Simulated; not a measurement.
input.yaml

```yaml
crystal:
  lattice:
    - [3.0337943589, 0.0, 0.0]
    - [0.0, 3.0337943589, 0.0]
    - [0.0, 0.0, 3.0337943589]
  atoms:
    - { symbol: Cd, position: [0.0, 0.0, 0.0] }
hamiltonian:
  xc: pbe
  pseudopotentials:
    kind: paw
    paw:
      Cd: "pseudopotentials/Cd.paw"
basis:
  ecutwfc: 420
  fft_grid_basis: typed
kpoints:
  mp_grid: { grid: [17, 17, 17], shift: [0, 0, 0] }
magnetization:
  spin_polarized: false
scf:
  occupations: { method: fermi_dirac, width: 0.1 }
output:
  stress: true
```

Output

```
Engine: dft, x86_64-unknown-linux-gnu
Pseudopotentials: kind: paw
Pseudopotential: Cd, paw, valence charge 20, recommended cutoff 420 eV (normal) 
Functional definition: PBE
  parameter kappa = 0.804
  parameter beta = 0.06672455060314922
  exchange = pbe_x(kappa = kappa, mu = beta*pi^2/3)
  correlation = pbe_c(beta = beta)
Crystal: 1 atoms, lattice volume = 27.923 Å³
Basis set: ecut = 420 eV, 515 PW (Γ)
Bands: 14, of which v1, the nominal top of the filled ones, is band 10 counted from 1 (9 counted from 0)
Symmetry: 48 space group operations
Space group: Pm-3m (ITA 221), of the structure as read, at distance tolerance 3.0e-5 Å
k-points: 165 of 4913
Non-local potential: Cd, projectors of the file, l = 0: 3, l = 1: 2, l = 2: 2, l = 3: 1
PAW form: soft (Blöchl's): semilocal exchange-correlation on the pseudo side does not see the compensation charge
PAW one-centre angular grid: Cd, 590 points (default); XC on 64 Gauss nodes
Initial density: superposition of atomic densities (neutral atoms: chi_scale 0, normalization atom), corrected by the library's trained network
Initial wavefunctions: pseudopotential atomic-orbital guess
Functional: x = pbe(κ = 0.804, μ = 0.2195149727645171), c = pbe(β = 0.06672455060314922)
SCF iter   1: F=—  HF=-8254.329954 eV  |F-HF|=—  |Δ(HF+E_count)|=         —  Δρ=5.68e-4  dr2=7.29e-5  ethr=1.77e-3  ⟨swp⟩=5.5  Hψ=11834  notcnv=0
SCF iter   2: F=—  HF=-8254.330195 eV  |F-HF|=—  |Δ(HF+E_count)|=   2.41e-4  Δρ=2.87e-4  dr2=1.68e-5  ethr=3.64e-7  ⟨swp⟩=2.5  Hψ=5180  notcnv=0
SCF iter   3: F=—  HF=-8254.330214 eV  |F-HF|=—  |Δ(HF+E_count)|=   1.85e-5  Δρ=4.33e-5  dr2=2.50e-7  ethr=8.39e-8  ⟨swp⟩=2.0  Hψ=3260  notcnv=0
iter 4 did not close the SCF: its close was put off for the readings that it lacked (scf_convergence_deferred on its scf_iter line)
SCF iter   4: F=-8254.330215 eV  HF=-8254.330215 eV  |F-HF|=3.39e-8  |Δ(HF+E_count)|=   1.20e-6  Δρ=6.18e-6  dr2=7.59e-9  ethr=1.25e-9  ⟨swp⟩=2.2  Hψ=3260  notcnv=0
iter 5 did not close the SCF: its close was put off for the readings that it lacked (scf_convergence_deferred on its scf_iter line)
SCF iter   5: F=-8254.330215 eV  HF=-8254.330215 eV  |F-HF|=7.66e-10  |Δ(HF+E_count)|=   3.81e-8  Δρ=1.96e-6  dr2=9.42e-10  ethr=3.79e-11  ⟨swp⟩=2.1  Hψ=3498  notcnv=0
SCF iter   6: F=-8254.330215 eV  HF=-8254.330215 eV  |F-HF|=0.00e0  |Δ(HF+E_count)|=  2.56e-10  Δρ=1.83e-7  dr2=8.04e-12  ethr=4.71e-12  ⟨swp⟩=1.8  Hψ=6807  notcnv=0
SCF 1 converged in 6 iterations: F = -8254.330215 eV  dr2 = 8.04e-12
SCF converged after 6 iterations
Free energy (F): -8254.330215 eV
Harris-Foulkes:  -8254.330215 eV  (|F-HF|=0.00e0)
Internal energy: -8254.316437 eV  (E = F + TS)
E sigma→0 (E₀):  -8254.323326 eV
Entropy (-TS):   -0.013778 eV (-13.778 meV/atom)
Fermi energy:    10.284194 eV
--- Per-component energies (eV) ---
  E_band       = -473.507822
  E_kinetic    = 504.531732
  E_local      = -3427.333048  (includes V_loc(G=0)·N_el)
  E_nonlocal   = 31.891052
  E_hartree    = 1588.816612
  E_xc         = -176.525869
  E_vxc        = -221.307659  (∫ρ·V_xc dr)
  E_paw        = -4082.298960  (= ΣΔE_a)
  E_vpaw       = -538.922921  (= ΣTr[D̂ρ^β])
  E_aug_tail   = 0.000013  (compensation charges beyond the density's cutoff)
  E_ewald      = -2693.397969
  E_smearing   = -0.013778  (= −TS)
  E_closure    = -0.000000  (closes the sum)
  Σ components = -8254.330215   (vs F -8254.330215, Δ=0.00e0)
--- Stress (GPa, compression-positive) ---
       -0.954895       0.000000       0.000000
        0.000000      -0.954895       0.000000
       -0.000000       0.000000      -0.954895
  P = ⅓ Tr σ = -0.9549 GPa (-9.549 kbar)
```

The PBE equation of state behind this needed 5.5 s on one thread (processor not recorded). The program was a development build.
